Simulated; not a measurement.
# MnSi: the change of pressure with volume per atom

Periodic Kohn-Sham DFT of a crystal at fixed atoms; pressure and stress are positive in compression; the energy is the free energy less that of spherical unpolarised free atoms; site moments are those in the method's own spheres, positive along +z. The results are calculated, by an electronic-structure code.

Cell of the first row (space group Fm-3m, No. 225):
```
CELL_PARAMETERS angstrom
0.00000 2.38980 2.38980
2.38980 0.00000 2.38980
2.38980 2.38980 0.00000
ATOMIC_POSITIONS crystal
Mn 0.00000 0.00000 0.00000
Si 0.50000 0.50000 0.50000
```

Settings of every row: method frozen-core PAW; functional PBE; relativity scalar; k mesh 15x15x15; filling fermi-dirac; smearing width 0.05 eV; wave cutoff 420 eV; paw set soft_2.

Atom:
```csv
element,start moment (bohr magneton)
Mn,4
Si,0
```

Limits: the cell comes from a prototype or a list of computed structures and needn't be the stable phase; with one magnetic atom in the cell only parallel moments are possible.

```csv
row,volume per atom (Å³),pressure (GPa),cell moment (bohr magneton)
1,13.648,4.594,2.355
2,13.932,2.15,2.413
3,14.216,0.026,2.474
4,14.501,?,?
5,14.785,-3.122,2.629
```

Question: what pressure should row 4 give?

Worked fit of pressure. Take u = (V_r/V)^(2/3) − 1 with V_r = 14.074 Å³ an atom, which is twice the finite (Eulerian) strain; such expansions in the strain, on which the Birch-Murnaghan equation of state is built, carry the rest volume and the bulk modulus. The shown rows have u = 0.0207, 0.00678, -0.00667, -0.03232. Least squares give pressure = 1.0404 + 155.177 × u + 813.86 × u² GPa; a straight line predicts inner rows, each left out in turn, worse (root mean square 0.36 against 0.041 GPa). The rows lie off it by -0.007, 0.020, -0.016, 0.003 (root mean square 0.013 GPa). The pressure vanishes at u = -0.0070, or V = 14.22 Å³ an atom, and there the bulk modulus at fixed shape and fractions is B = −V dP/dV = (2/3)(1 + u) dP/du = 95.2 GPa. The withheld row has u = -0.01973, so the fit gives 1.0404 + 155.177 × (-0.01973) + 813.86 × (-0.01973)² = -1.704 GPa.

The calculation gave -1.695 GPa. The fit lies 0.009 GPa (0.12 % of the column's range) below it; its largest miss of a shown row is 0.020 GPa.

The other values of row 4: cell moment 2.549 bohr magneton.

Cost: 5 timed runs behind this (inputs of 2 atoms) took 11 to 26 s of wall time each (median 11 s), on one thread (processor not recorded). The program was a development build.
